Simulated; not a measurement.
# The perfect (4,1) C nanotube, part 3 of 4

What gap, if any, does the (4,1) C nanotube have, and how does it change with the functional and under strain?

DFT PBE, plane waves, PAW; relaxation of a wire's period (the session's first sound run).

So far. Step 5 (Another level of theory, level PBEsol, cutoff 420 eV): Bands cross the Fermi level, as under PBE at the relaxed period. Step 6 (Levels at the same atoms, level r2SCAN, cutoff 500 eV): Bands cross the Fermi level, as under PBE at the relaxed period.

### 7. At a strained period, period over the relaxed period 0.94, k-mesh 1×1×10

This step: DFT PBE, plane waves, PAW; relaxation at a fixed period.

The period is set to 0.94 times the relaxed one and the atoms relax within it: strain changes bond lengths and angles, which shifts the bands against each other. Against the first PBE run of this kind, the mesh along the wire has 10 points against 13.

The cell differs from the one that the last finished run ended in (c 6.501 → 6.111 Å).

input.yaml reads:

```yaml
crystal:
  lattice:
    - [10.388, 0.0, 0.0]
    - [0.0, 10.378, 0.0]
    - [0.0, 0.0, 6.1107824424]
  atoms:
    - { symbol: C, position: [0.409339535, 0.657144124, 0.99876104] }
    - { symbol: C, position: [0.68127666, 0.499981494, 0.001232433] }
    - { symbol: C, position: [0.326738779, 0.446493995, 0.070193176] }
    - { symbol: C, position: [0.540329079, 0.676905042, 0.072662977] }
    - { symbol: C, position: [0.336642381, 0.578721068, 0.144095224] }
    - { symbol: C, position: [0.513524568, 0.319014888, 0.141623909] }
    - { symbol: C, position: [0.386946282, 0.358100103, 0.215527683] }
    - { symbol: C, position: [0.679248837, 0.472922578, 0.213052981] }
    - { symbol: C, position: [0.566235129, 0.668904865, 0.284476937] }
    - { symbol: C, position: [0.613024505, 0.358102663, 0.286957035] }
    - { symbol: C, position: [0.350196997, 0.602221691, 0.355901481] }
    - { symbol: C, position: [0.663323251, 0.578729185, 0.358381524] }
    - { symbol: C, position: [0.367076195, 0.376555448, 0.427328617] }
    - { symbol: C, position: [0.459634325, 0.676901673, 0.429804983] }
    - { symbol: C, position: [0.318688597, 0.499980668, 0.501232433] }
    - { symbol: C, position: [0.590625721, 0.342818038, 0.49876104] }
    - { symbol: C, position: [0.459636178, 0.32305712, 0.572662977] }
    - { symbol: C, position: [0.673226477, 0.553468167, 0.570193176] }
    - { symbol: C, position: [0.486440689, 0.680947274, 0.641623909] }
    - { symbol: C, position: [0.663322875, 0.421241094, 0.644095224] }
    - { symbol: C, position: [0.32071642, 0.527039584, 0.713052981] }
    - { symbol: C, position: [0.613018975, 0.641862059, 0.715527683] }
    - { symbol: C, position: [0.386940752, 0.641859499, 0.786957035] }
    - { symbol: C, position: [0.433730127, 0.331057297, 0.784476937] }
    - { symbol: C, position: [0.336642005, 0.421232976, 0.858381524] }
    - { symbol: C, position: [0.64976826, 0.397740471, 0.855901481] }
    - { symbol: C, position: [0.540330931, 0.323060489, 0.929804983] }
    - { symbol: C, position: [0.632889062, 0.623406713, 0.927328617] }
kpoints:
  mp_grid: { grid: [1, 1, 10] }
  band_path: { path: ["Γ", Z], npoints: 50 }
scf:
  occupations: { method: fermi_dirac, width: 0.05 }
hamiltonian:
  xc: pbe
relax:
  max_steps: 40
  f_tol: 0.02
output:
  stress: true
```

On the command line:

```
dft run input.yaml --threads 8 --pin off --max-ram 16384MiB --backend cpu --events-out ev --progress --plain --runs-dir out
```

Numbers of over 12 decimals in the logs are rounded to 6 here.

Log:

```text
Warning: output.stress: scf.convergence.dr2_threshold = 1e-7 eV (the SCF's general default) is looser than the 2.8e-9 eV advised for a printed stress (1e-10 eV for each atom of the cell: 28). What an SCF threshold leaves in a stress goes as its square root, and in the free energy as the threshold itself, and one threshold admits the most on a small cell: [figures from the program's tests cut] Every solve of this run  [...]
[...]
Crystal: 28 atoms, lattice volume = 658.783 Å³
Basis set: ecut = 420 eV, 12865 PW (Γ), exchange–correlation on 144×144×90 points (8 copies of the dense FFT grid, shifted against one another)
Bands: 84, of which v1, the nominal top of the filled ones, is band 56 counted from 1 (55 counted from 0)
Symmetry: 2 space group operations
[...]
k-points: 6 of 10 (time reversal used)
[...]
SCF iter   1: F=—  HF=-7006.546543 eV  |F-HF|=—  |Δ(HF+E_count)|=         —  Δρ=8.46e-3  dr2=2.95e-1  ethr=1.77e-3  ⟨swp⟩=11.0  Hψ=3087  notcnv=0  defer=81
[...]
SCF iter   6: F=-7006.511771 eV  HF=-7006.511771 eV  |F-HF|=1.26e-7  |Δ(HF+E_count)|=   3.62e-6  Δρ=4.88e-6  dr2=1.74e-7  ethr=8.81e-9  ⟨swp⟩=3.0  Hψ=1673  notcnv=0
SCF 1 converged in 6 iterations: F = -7006.511771 eV  dr2 = 1.74e-7
[...]
relax step   1: F+E_penalty+E_count = -7006.51177144 eV  Δ(F+E_penalty+E_count) = +0.000e0 eV  max|allowed force component| = 1.584e0 eV/Å  Δτ_max = 0.0000 Å  (6 SCF iters, dr2 threshold 1.00e-5 eV, accepted)
[...]
SCF iter   5: F=-7006.906257 eV  HF=-7006.906256 eV  |F-HF|=6.82e-7  |Δ(HF+E_count)|=   5.99e-6  Δρ=1.01e-5  dr2=4.54e-7  ethr=1.53e-8  ⟨swp⟩=4.0  Hψ=1376  notcnv=0
SCF 2 converged in 5 iterations: F = -7006.906257 eV  dr2 = 4.54e-7
[...]
relax step   2: F+E_penalty+E_count = -7006.90625686 eV  Δ(F+E_penalty+E_count) = -3.945e-1 eV  max|allowed force component| = 6.408e-1 eV/Å  Δτ_max = 0.0225 Å  (5 SCF iters, dr2 threshold 1.00e-4 eV, accepted)
SCF iter   1: F=—  HF=-7006.979690 eV  |F-HF|=—  |Δ(HF+E_count)|=         —  Δρ=2.48e-3  dr2=3.27e-2  ethr=3.14e-4  ⟨swp⟩=3.7  Hψ=1088  notcnv=0  defer=127
[...]
SCF iter   4: F=-7006.969782 eV  HF=-7006.969781 eV  |F-HF|=9.89e-7  |Δ(HF+E_count)|=   4.62e-5  Δρ=2.94e-5  dr2=4.34e-6  ethr=2.29e-8  ⟨swp⟩=3.2  Hψ=1905  notcnv=0
SCF 3 converged in 4 iterations: F = -7006.969782 eV  dr2 = 4.34e-6
[...]
relax step   3: F+E_penalty+E_count = -7006.96978165 eV  Δ(F+E_penalty+E_count) = -6.352e-2 eV  max|allowed force component| = 2.520e-2 eV/Å  Δτ_max = 0.0099 Å  (4 SCF iters, dr2 threshold 2.57e-5 eV, accepted)
[...]
relax step   4: F+E_penalty+E_count = -7006.96978270 eV  Δ(F+E_penalty+E_count) = -1.043e-6 eV  max|allowed force component| = 2.484e-2 eV/Å  Δτ_max = 0.0000 Å  (4 SCF iters, accepted)
SCF iter   1: F=—  HF=-7006.969687 eV  |F-HF|=—  |Δ(HF+E_count)|=         —  Δρ=9.26e-5  dr2=3.79e-5  ethr=2.27e-7  ⟨swp⟩=2.0  Hψ=959  notcnv=0  defer=125
[...]
SCF iter   4: F=-7006.969913 eV  HF=-7006.969913 eV  |F-HF|=2.68e-9  |Δ(HF+E_count)|=   1.08e-7  Δρ=1.06e-6  dr2=2.48e-9  ethr=8.93e-11  ⟨swp⟩=5.0  Hψ=1780  notcnv=0
SCF 5 converged in 4 iterations: F = -7006.969913 eV  dr2 = 2.48e-9
relax step   5: F+E_penalty+E_count = -7006.96991336 eV  Δ(F+E_penalty+E_count) = -1.307e-4 eV  max|allowed force component| = 4.781e-3 eV/Å  Δτ_max = 0.0003 Å  (4 SCF iters, accepted)
[...]
the band table was solved once a step of the walk had ended and its energy, with any forces and stress, was formed, with the checks that follow a solve (3618 applications of the Hamiltonian). They found nothing against the state; the energy, forces and stress were not computed again (output.eigenvalues in the input reference)
[...]
SCF converged after 4 iterations
Free energy (F): -7006.969913 eV
[...]
Internal energy: -7006.932244 eV  (E = F + TS)
E sigma→0 (E₀):  -7006.951079 eV
Entropy (-TS):   -0.037669 eV (-1.345 meV/atom)
Fermi energy:    -0.614568 eV
[...]
--- Forces (eV/Å), atoms counted from 1 ---
  atom   1  C      0.00379315     0.00257979    -0.00174164
  atom   2  C      0.00024554     0.00478105     0.00163589
  atom   3  C     -0.00170006     0.00441043    -0.00164528
  atom   4  C     -0.00450067     0.00138652     0.00166194
  atom   5  C     -0.00231663    -0.00405912     0.00163869
  atom   6  C     -0.00469216    -0.00065193    -0.00165119
  atom   7  C      0.00339494    -0.00310779     0.00176776
  atom   8  C     -0.00049902    -0.00476834    -0.00163531
  atom   9  C      0.00451666    -0.00149230    -0.00181140
  atom  10  C      0.00381563     0.00268115     0.00184314
  atom  11  C      0.00239497     0.00399990    -0.00180375
  atom  12  C     -0.00180123     0.00433564     0.00178264
  atom  13  C     -0.00333862     0.00318555    -0.00178478
  atom  14  C     -0.00472622    -0.00080599     0.00174227
  atom  15  C     -0.00024554    -0.00478105     0.00163589
  atom  16  C     -0.00379315    -0.00257979    -0.00174164
  atom  17  C      0.00450067    -0.00138652     0.00166194
  atom  18  C      0.00170006    -0.00441043    -0.00164528
  atom  19  C      0.00469216     0.00065193    -0.00165119
  atom  20  C      0.00231663     0.00405912     0.00163869
  atom  21  C      0.00049902     0.00476834    -0.00163531
  atom  22  C     -0.00339494     0.00310779     0.00176776
  atom  23  C     -0.00381563    -0.00268115     0.00184314
  atom  24  C     -0.00451666     0.00149230    -0.00181140
  atom  25  C      0.00180123    -0.00433564     0.00178264
  atom  26  C     -0.00239497    -0.00399990    -0.00180375
  atom  27  C      0.00472622     0.00080599     0.00174227
  atom  28  C      0.00333862    -0.00318555    -0.00178478
  max |Σ_I F_I| component: 2.03e-6 eV/Å
--- Stress (GPa, compression-positive) ---
       -0.010086      -0.000288       0.000000
       -0.000288      -0.010175       0.000000
        0.000000       0.000000      22.669289
  P = ⅓ Tr σ = 7.5497 GPa (75.497 kbar)
--- Band table (eV; the first three rows and the last of 6) ---
  k-point 0: bands = [... 52 lower, -2.6027, -1.9219, -1.1917, -1.1914, 0.8678, 0.8692, 1.0906, 1.1009, ... 24 higher]
  k-point 1: bands = [... 52 lower, -2.7116, -1.9764, -1.5418, -0.8513, 0.5307, 0.5447, 1.2112, 1.3015, ... 24 higher]
  k-point 2: bands = [... 52 lower, -2.4249, -2.1249, -1.8836, -0.5563, -0.0490, 0.2267, 1.0790, 1.5792, ... 24 higher]
  k-point 5: bands = [... 52 lower, -1.9849, -1.9849, -0.8667, -0.8667, -0.8621, -0.8621, 1.1737, 1.1737, ... 24 higher]
--- Relaxed structure (5 steps of the walk, 5 accepted, 0 SCFs on fresh bases) ---
  F+E_penalty+E_count = -7006.96991336 eV   max|allowed force component| = 4.781e-3 eV/Å
  atoms:
    - { symbol: C, position: [0.408264, 0.659807, 1.000833] }
    - { symbol: C, position: [0.684101, 0.500382, -0.000833781] }
    - { symbol: C, position: [0.323910, 0.446042, 0.072261] }
    - { symbol: C, position: [0.540568, 0.679763, 0.070597] }
    - { symbol: C, position: [0.333909, 0.579595, 0.142024] }
    - { symbol: C, position: [0.513336, 0.316160, 0.143690] }
    - { symbol: C, position: [0.385487, 0.355632, 0.213455] }
    - { symbol: C, position: [0.681982, 0.472105, 0.215121] }
    - { symbol: C, position: [0.567639, 0.671398, 0.286547] }
    - { symbol: C, position: [0.615101, 0.356129, 0.284887] }
    - { symbol: C, position: [0.348077, 0.604147, 0.357971] }
    - { symbol: C, position: [0.665702, 0.580315, 0.356312] }
    - { symbol: C, position: [0.364729, 0.374915, 0.429401] }
    - { symbol: C, position: [0.458617, 0.679573, 0.427736] }
    - { symbol: C, position: [0.315865, 0.499580, 0.499166] }
    - { symbol: C, position: [0.591702, 0.340155, 0.500833] }
    - { symbol: C, position: [0.459397, 0.320200, 0.570597] }
    - { symbol: C, position: [0.676056, 0.553921, 0.572261] }
    - { symbol: C, position: [0.486629, 0.683802, 0.643690] }
    - { symbol: C, position: [0.666056, 0.420367, 0.642024] }
    - { symbol: C, position: [0.317983, 0.527857, 0.715121] }
    - { symbol: C, position: [0.614478, 0.644331, 0.713455] }
    - { symbol: C, position: [0.384865, 0.643833, 0.784887] }
    - { symbol: C, position: [0.432327, 0.328564, 0.786547] }
    - { symbol: C, position: [0.334263, 0.419647, 0.856312] }
    - { symbol: C, position: [0.651888, 0.395816, 0.857971] }
    - { symbol: C, position: [0.541349, 0.320389, 0.927736] }
    - { symbol: C, position: [0.635236, 0.625047, 0.929401] }
```

The job ended after 55 s (8 threads of Arm Neoverse V1, shared host; peak memory 3.4 GiB; 7.2 min of CPU time).

Step by step:

```
step  energy less that of the first step (eV)  largest force component (eV/Å)
   1                                   0.0000                          1.5841
   2                                  -0.3945                          0.6408
   3                                  -0.4580                          0.0252
   4                                  -0.4580                          0.0248
   5                                  -0.4581                          0.0048
```

Forces are held to the 2 operations that the run works with; a distortion that breaks them can't arise in this run.

The atoms that moved most (Å):

```
atom      dx      dy      dz  length
 C16   0.011  -0.028   0.013   0.032
  C1  -0.011   0.028   0.013   0.032
 C20   0.028  -0.009  -0.013   0.032
  C5  -0.028   0.009  -0.013   0.032
  C7  -0.015  -0.026  -0.013   0.032
 C22   0.015   0.026  -0.013   0.032
 C18   0.029   0.005   0.013   0.032
  C3  -0.029  -0.005   0.013   0.032
```

The relaxed structure:

```xyz
28
Lattice="10.3880 0.0000 0.0000 0.0000 10.3780 0.0000 0.0000 0.0000 6.1108" Properties=species:S:1:pos:R:3
C     4.2410    6.8475    6.1159
C     7.1064    5.1930   -0.0051
C     3.3648    4.6290    0.4416
C     5.6154    7.0546    0.4314
C     3.4686    6.0150    0.8679
C     5.3325    3.2811    0.8781
C     4.0044    3.6907    1.3044
C     7.0844    4.8995    1.3146
C     5.8966    6.9678    1.7510
C     6.3897    3.6959    1.7409
C     3.6158    6.2698    2.1875
C     6.9153    6.0225    2.1773
C     3.7888    3.8909    2.6240
C     4.7641    7.0526    2.6138
C     3.2812    5.1846    3.0503
C     6.1466    3.5301    3.0605
C     4.7722    3.3230    3.4868
C     7.0229    5.7486    3.4970
C     5.0551    7.0965    3.9334
C     6.9190    4.3626    3.9233
C     3.3032    5.4781    4.3699
C     6.3832    6.6869    4.3598
C     3.9980    6.6817    4.7963
C     4.4910    3.4098    4.8064
C     3.4723    4.3551    5.2327
C     6.7718    4.1078    5.2429
C     5.6235    3.3250    5.6692
C     6.5988    6.4867    5.6794
```

This step gave:

```
energy at zero smearing : -7006.9511 eV
```

Electronic bands along the path, in eV, zero at the Fermi level:

```
  point  band 53  band 54  band 55  band 56  band 57  band 58  band 59  band 60
      Γ    -1.99    -1.31    -0.58    -0.58     1.48     1.48     1.71     1.72
halfway    -1.60    -1.55    -1.43     0.17     0.27     0.68     1.60     2.39
      Z    -1.37    -1.37    -0.25    -0.25    -0.25    -0.25     1.79     1.79
```

Bands cross the Fermi level, as under PBE at the relaxed period.

### 8. Strain along the wire, period over the relaxed period 1.03, k-mesh 1×1×9

The period is set to 1.03 times the relaxed one and the atoms relax within it: strain changes bond lengths and angles, which shifts the bands against each other. Against the first PBE run of this kind, the mesh along the wire has 9 points against 13.

The cell differs from the one that the last finished run ended in (c 6.111 → 6.696 Å).

Edit input.yaml of step 7 so:

```diff
@@ -4,3 +4,3 @@
     - [0.0, 10.378, 0.0]
-    - [0.0, 0.0, 6.1107824424]
+    - [0.0, 0.0, 6.695857357]
   atoms:
@@ -35,3 +35,3 @@
 kpoints:
-  mp_grid: { grid: [1, 1, 10] }
+  mp_grid: { grid: [1, 1, 9] }
   band_path: { path: ["Γ", Z], npoints: 50 }
```

Log:

```text
[...]
Crystal: 28 atoms, lattice volume = 721.858 Å³
Basis set: ecut = 420 eV, 14155 PW (Γ), exchange–correlation on 144×144×90 points (8 copies of the dense FFT grid, shifted against one another)
Bands: 84, of which v1, the nominal top of the filled ones, is band 56 counted from 1 (55 counted from 0)
Symmetry: 2 space group operations
[...]
- { symbol: C, position: [0.513506, 0.320182, 0.140966] }
    - { symbol: C, position: [0.387623, 0.359055, 0.216190] }
    - { symbol: C, position: [0.678111, 0.473161, 0.212393] }
[...]
- { symbol: C, position: [0.337665, 0.421798, 0.859043] }
    - { symbol: C, position: [0.648842, 0.398451, 0.855240] }
    - { symbol: C, position: [0.540008, 0.324181, 0.930466] }
    - { symbol: C, position: [0.631989, 0.622660, 0.926667] }
[key lines of the parts left out:]
SCF converged after 5 iterations
Free energy (F): -7009.227259 eV
Fermi energy:    -0.863210 eV
P = ⅓ Tr σ = -3.1160 GPa (-31.160 kbar)
```

Elapsed: 59 s, on 8 threads; peak memory 3.6 GiB.

[end of part 3 of 4]

[Logs are printed without paths, hosts, clocks, repeated set-up lines and the standing remarks that a program may print on its own settings, such as how far it seeks lower states.]

[Hosts, paths, dates, database ids (printed as entryN), source tags and the programs' standing remarks are cut or masked in the printed files.]
